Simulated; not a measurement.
# Li started at a second open point in diamond Ge, 65 atoms, charge +1

All numbers come from an electronic-structure code (PAW, plane waves, no spin–orbit coupling) at the single k point (¼, ¼, ¼) without its symmetry partners. The atoms were relaxed with PBEsol in a fixed cell; other functionals are single points on those atoms unless said otherwise. The valence top and gap of the host come from its small cell on a dense mesh, with the band extrema sought between the mesh points, lined up by the mean potential, PBEsol gap 0.00 eV, r²SCAN gap 0.35 eV. The charge correction uses an assumed dielectric constant of 16.0.

Cell: a = 11.351 Å, b = 11.351 Å, c = 11.351 Å, α = 90.00°, β = 90.00°, γ = 90.00°.

Nearest atoms after relaxation, from the placed atom (for vacancies from the middle of the vacant sites): Ge at 2.54 Å, Ge at 2.54 Å, Ge at 2.54 Å, Ge at 2.56 Å, Ge at 2.85 Å, Ge at 2.85 Å, Ge at 2.85 Å, Ge at 2.86 Å.

Chemical potentials μ are those of reference phases of the elements at zero temperature by the same functional (the usual solids, diamond for C, grey Sn, and the molecules H2, N2, O2, F2, Cl2, Br2 and S8).

```tsv
functional	E(defect) − E(host) − Σ nμ + q·E_VBM (eV)	monopole (eV)	alignment (eV)	formation energy at E_F = VBM (eV)	moment (μB)	wall time, shared host
PBEsol	-0.32	0.11	0.02	-0.19	0 (no spin)	13 s on NVIDIA H100 (relaxation)
r²SCAN	-0.36	0.11	0.02	-0.23	0 (no spin)	9.4 s on NVIDIA H100
```

Q: How does the monopole term follow by hand for this cubic cell?

A: q²·α·e²/(4πε₀)/(2εL) with the Madelung constant α = 2.837 and e²/4πε₀ = 14.40 eV·Å: 1 × 2.837 × 14.40 / (2 × 16.0 × 11.351) = 0.11 eV.

r²SCAN one-electron levels near the gap (the ten most localised at most), from the host's valence top, not corrected for the charge's images:

```csv
level (eV),spin,filling,atoms sharing it,element of the atom with most weight
0.57,both,0.00,64.6,spread
```

One k point and a cell of this size can leave errors of several tenths of an eV in such numbers.

Both functionals give a slightly negative formation energy for Li⁺ with the Fermi level at the valence top, but the values are too close to zero to settle its sign. The low cost has a plain chemical reason: lithium gives up its loosely held 2s electron, and the small closed-shell ion fits into the open diamond lattice without breaking Ge–Ge bonds, while the polarisable host screens its charge. The only listed level is empty and spread over the whole cell, which suggests a host conduction state rather than a Li-centred orbital. This fits lithium's known role as a shallow interstitial donor in germanium, though it doesn't establish a donor level. The vanishing PBEsol gap contradicts germanium's semiconducting nature and probably reflects the missing derivative discontinuity of semilocal functionals. Because the energies refer to lithium metal, they don't show whether Li would dissolve in preference to forming lithium germanides, which would lower its chemical potential and raise the formation energy.
